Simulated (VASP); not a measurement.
# Settings for C₂NH₅: constrained molecular dynamics

C₂NH₅, molecule in box, 8 atoms in the cell. PBE, constrained or biased molecular dynamics; PAW potentials C, N, H (PBE set). VASP 6.6.1.

Wanted: energy drift within 1 meV/atom/ps; energy fluctuation within 1 meV/atom.

Held coordinates: all bonds to hydrogen; Force field (from an earlier run): trained on the fly.

POSCAR:
```
H5C2N
   1.00000000000000
     9.0000000000000000    0.0000000000000000    0.0000000000000000
     0.0000000000000000    9.0000000000000000    0.0000000000000000
     0.0000000000000000    0.0000000000000000    9.0000000000000000
  C               N               H
     2     1     5
Direct
     0.4514629862739659    0.6002968905890392    0.4292206686016332
     0.5679947837438287    0.4342524207351543    0.5904505324032753
     0.5736942976479331    0.5454104092103530    0.4739700767450878
     0.3419054328302398    0.5672633574046613    0.4749407426950714
     0.4527603595765978    0.6846259823535599    0.3411771993692675
     0.4540134345433340    0.4084956103555320    0.6294491815238996
     0.6207779247483912    0.3315674244988074    0.5498634324754447
     0.6352129906357071    0.4726767948528838    0.6852392761863276
```

## Time step (fs)

| Time step (fs) | Energy drift (meV/atom/ps) | Energy fluctuation (meV/atom) | Time (s) |
|---|---|---|---|
| 4 | 0.0 | 1.0 | 4.5 |
| 3 | 0.0 | 0.5 | 6.3 |
| 2 | 0.0 | 0.2 | 9.2 |
| 1.5 | 0.0 | 0.1 | 12 |
| 1 | 0.0 | 0.0 | 14 |
| 0.5 (reference) | 0.0 | 0.0 | 37 |

Chosen: 3, the loosest value from which every tighter one stays within half of the tolerance.

## All choices together

| Input | Energy drift (meV/atom/ps) | Energy fluctuation (meV/atom) | Time (s) |
|---|---|---|---|
| no constraints at a long step (naive) | no result | no result | 1.3 |
| chosen settings | 0.0 | 0.5 | 6.3 |
| reference settings throughout | 0.0 | 0.0 | 37 |

The tolerance is met.

## The input

INCAR:
```
PREC = Normal
ENCUT = 400
ISYM = 0
ISMEAR = 0
SIGMA = 0.05
LWAVE = F
LCHARG = F
ML_LMLFF = T
ML_MODE = run
NWRITE = 0
IBRION = 0
ISIF = 2
TEBEG = 300
POTIM = 3.0
RANDOM_SEED = 895395 0 0
MDALGO = 1
ANDERSEN_PROB = 0.0
SHAKETOL = 1E-6
NSW = 3330
ML_OUTBLOCK = 10
```

KPOINTS:
```
k-points
0
Gamma
  1 1 1
```

ICONST:
```
R 1 5 0
R 1 4 0
R 2 8 0
R 2 6 0
R 2 7 0
```

Commands:
```
cat potpaw_PBE.64/C/POTCAR potpaw_PBE.64/N/POTCAR potpaw_PBE.64/H/POTCAR > POTCAR
cp ../ML_FF ML_FF
cp ../POSCAR.min POSCAR
mpirun -np 4 vasp_gam > vasp.out
```

Limits: ML_FF is the force field of an earlier training run on this subject; POSCAR.min is its relaxed minimum; no thermostat acts, so the chosen run averages 135 K and not 300 K; forces come from a force field fitted to DFT on this subject alone.

The chosen input took VASP 6.6.1 6.3 s on 4 cores (Intel Xeon Platinum 8488C (Sapphire Rapids)), a shared host.
